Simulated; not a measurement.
**Ti6Ge5: Field gradients at the nuclei**

The cell is a diffraction structure from the COD, its atoms then relaxed with PBE in this cell.

```cif
data_Ti6Ge5
_symmetry_space_group_name_H-M 'Ibam'
_symmetry_Int_Tables_number 72
_cell_length_a 7.9540
_cell_length_b 16.9150
_cell_length_c 5.2330
_cell_angle_alpha 90.000
_cell_angle_beta 90.000
_cell_angle_gamma 90.000
loop_
_atom_site_label
_atom_site_type_symbol
_atom_site_symmetry_multiplicity
_atom_site_Wyckoff_symbol
_atom_site_fract_x
_atom_site_fract_y
_atom_site_fract_z
Ti1 Ti 8 j 0.1126 0.1417 0.0000
Ti5 Ti 8 j 0.2423 0.4369 0.0000
Ti9 Ti 8 g 0.5000 0.8085 0.2500
Ge13 Ge 8 j 0.2992 0.2889 0.0000
Ge17 Ge 8 j 0.4025 0.0679 0.0000
Ge21 Ge 4 a 0.0000 0.0000 0.7500
```

One atom of each set is listed; the run and its k-mesh use a cell of 22 atoms with edges of 9.71, 9.71, 9.71 Å.

Method: Kohn–Sham DFT, r2SCAN, plane waves and PAW, scalar-relativistic, 500 eV cutoff, Γ-centred 8×8×8 k-points, Fermi–Dirac smearing 0.05 eV.

Conventions: |V_zz| ≥ |V_yy| ≥ |V_xx|, η = (V_xx − V_yy)/V_zz, C_Q = eQV_zz/h.

⁴⁹Ti: I = 7/2, Q = 247.0 mb; Ge-73: I = 9/2, Q = -196.0 mb. Nuclear quadrupole moments: year-2017 set (Pyykkö).

| site | atoms | first shell | V_xx, V_yy, V_zz (10²¹ V/m²) | η | C_Q (MHz) |
| --- | --- | --- | --- | --- | --- |
| Ti1 | 4 | 7 Ge at 2.62–2.95 Å; also 7 Ti at 3.15–3.24 Å | -0.42, -1.61, 2.03 | 0.58 | 12.1 |
| Ti5 | 4 | 7 Ge at 2.50–2.86 Å; also 4 Ti at 3.15–3.18 Å | 0.41, 1.99, -2.40 | 0.66 | -14.3 |
| Ti9 | 4 | 6 Ge at 2.59–2.74 Å, 2 Ti at 2.62 Å | 0.14, 2.87, -3.01 | 0.91 | -18.0 |
| Ge13 | 4 | 9 Ti at 2.54–2.95 Å, 2 Ge at 3.03 Å | 2.39, 9.33, -11.71 | 0.59 | 55.5 |
| Ge17 | 4 | 7 Ti at 2.50–2.86 Å, 3 Ge at 2.77–3.04 Å; also 2 Ge at 3.48 Å | 5.08, 6.48, -11.56 | 0.12 | 54.8 |
| Ge21 | 2 | 2 Ge at 2.62 Å, 8 Ti at 2.66–2.87 Å | 0.24, 10.30, -10.54 | 0.95 | 50.0 |

At Ge17 V_zz points along its shortest bond, to Ti (within 11°).

The run finds no gap above 0.1 eV (a metal, or nearly one), so the gradients can move by 10 % or more with the k-mesh. Where η is near 1 the sign of V_zz means little.

Run time: the run behind this (22 atoms in its input) took 4.8 min on 4 threads of Arm Neoverse V2, with a peak memory of 5.9 GiB. Launch command: `dft run input.yaml --threads 4 --pin off --max-ram 8192MiB --backend cpu --events-out ev --progress --plain --runs-dir out`. The host was shared, so the time is rough. The program was a development build.
